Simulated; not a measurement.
An input:

```yaml
crystal:
  lattice:
    - [3.0943672577, 0.0, 0.0]
    - [0.0, 3.0943672577, 0.0]
    - [0.0, 0.0, 3.0943672577]
  atoms:
    - { symbol: Hg, position: [0.0, 0.0, 0.0] }
hamiltonian:
  xc: pbe
  pseudopotentials:
    kind: paw
    paw:
      Hg: "pseudopotentials/Hg.paw"
basis:
  ecutwfc: 420
  fft_grid_basis: typed
kpoints:
  mp_grid: { grid: [11, 11, 11], shift: [0, 0, 0] }
magnetization:
  spin_polarized: false
scf:
  occupations: { method: fermi_dirac, width: 0.1 }
  lower_state_search: "off"
output:
  stress: true
```

Output

```
Engine: dft, x86_64-unknown-linux-gnu
Pseudopotentials: kind: paw
Pseudopotential: Hg, paw, valence charge 20, recommended cutoff 420 eV (normal) 
Functional definition: PBE
  parameter kappa = 0.804
  parameter beta = 0.06672455060314922
  exchange = pbe_x(kappa = kappa, mu = beta*pi^2/3)
  correlation = pbe_c(beta = beta)
Crystal: 1 atoms, lattice volume = 29.629 Å³
Basis set: ecut = 420 eV, 587 PW (Γ)
Bands: 14, of which v1, the nominal top of the filled ones, is band 10 counted from 1 (9 counted from 0)
Symmetry: 48 space group operations
Space group: Pm-3m (ITA 221), of the structure as read, at distance tolerance 3.1e-5 Å
k-points: 56 of 1331
Non-local potential: Hg, projectors of the file, l = 0: 3, l = 1: 2, l = 2: 2, l = 3: 1
PAW form: soft (Blöchl's): semilocal exchange-correlation on the pseudo side does not see the compensation charge
PAW one-centre angular grid: Hg, 590 points (default); XC on 64 Gauss nodes
Initial density: superposition of atomic densities (neutral atoms: chi_scale 0, normalization atom), corrected by the library's trained network
Initial wavefunctions: pseudopotential atomic-orbital guess
Functional: x = pbe(κ = 0.804, μ = 0.2195149727645171), c = pbe(β = 0.06672455060314922)
SCF iter   1: F=—  HF=-13813.446574 eV  |F-HF|=—  |Δ(HF+E_count)|=         —  Δρ=6.03e-4  dr2=8.08e-5  ethr=1.77e-3  ⟨swp⟩=5.5  Hψ=4023  notcnv=0
SCF iter   2: F=—  HF=-13813.447069 eV  |F-HF|=—  |Δ(HF+E_count)|=   4.96e-4  Δρ=3.12e-4  dr2=2.05e-5  ethr=4.04e-7  ⟨swp⟩=2.6  Hψ=1851  notcnv=0
SCF iter   3: F=—  HF=-13813.447093 eV  |F-HF|=—  |Δ(HF+E_count)|=   2.39e-5  Δρ=5.06e-5  dr2=9.16e-7  ethr=1.02e-7  ⟨swp⟩=2.1  Hψ=1087  notcnv=0
SCF iter   4: F=—  HF=-13813.447094 eV  |F-HF|=—  |Δ(HF+E_count)|=   9.26e-7  Δρ=3.30e-5  dr2=2.94e-7  ethr=4.58e-9  ⟨swp⟩=2.0  Hψ=1124  notcnv=0
iter 5 did not close the SCF: its close was put off for the readings that it lacked (scf_convergence_deferred on its scf_iter line)
SCF iter   5: F=-13813.447094 eV  HF=-13813.447094 eV  |F-HF|=1.96e-8  |Δ(HF+E_count)|=   3.03e-8  Δρ=1.08e-5  dr2=3.53e-8  ethr=1.47e-9  ⟨swp⟩=2.6  Hψ=1254  notcnv=0
SCF iter   6: F=-13813.447094 eV  HF=-13813.447094 eV  |F-HF|=1.84e-9  |Δ(HF+E_count)|=   2.86e-9  Δρ=3.04e-6  dr2=2.80e-9  ethr=1.77e-10  ⟨swp⟩=2.0  Hψ=2479  notcnv=0
SCF 1 converged in 6 iterations: F = -13813.447094 eV  dr2 = 2.80e-9
SCF converged after 6 iterations
Free energy (F): -13813.447094 eV
Harris-Foulkes:  -13813.447094 eV  (|F-HF|=1.84e-9)
Internal energy: -13813.435880 eV  (E = F + TS)
E sigma→0 (E₀):  -13813.441487 eV
Entropy (-TS):   -0.011214 eV (-11.214 meV/atom)
Fermi energy:    10.886732 eV
--- Per-component energies (eV) ---
  E_band       = -461.180696
  E_kinetic    = 604.228376
  E_local      = -2935.352068  (includes V_loc(G=0)·N_el)
  E_nonlocal   = 72.359929
  E_hartree    = 1251.460549
  E_xc         = -220.369285
  E_vxc        = -262.126550  (∫ρ·V_xc dr)
  E_paw        = -9945.090175  (= ΣΔE_a)
  E_vpaw       = -443.208773  (= ΣTr[D̂ρ^β])
  E_aug_tail   = 0.000923  (compensation charges beyond the density's cutoff)
  E_ewald      = -2640.674129
  E_smearing   = -0.011214  (= −TS)
  E_closure    = 0.000000  (closes the sum)
  Σ components = -13813.447094   (vs F -13813.447094, Δ=0.00e0)
--- Stress (GPa, compression-positive) ---
        0.039628       0.000000       0.000000
        0.000000       0.039628       0.000000
       -0.000000       0.000000       0.039628
  P = ⅓ Tr σ = 0.0396 GPa (0.396 kbar)
```

Time and hardware: the PBE equation of state behind this took 2.1 s on one thread (processor not recorded). The program was a development build.
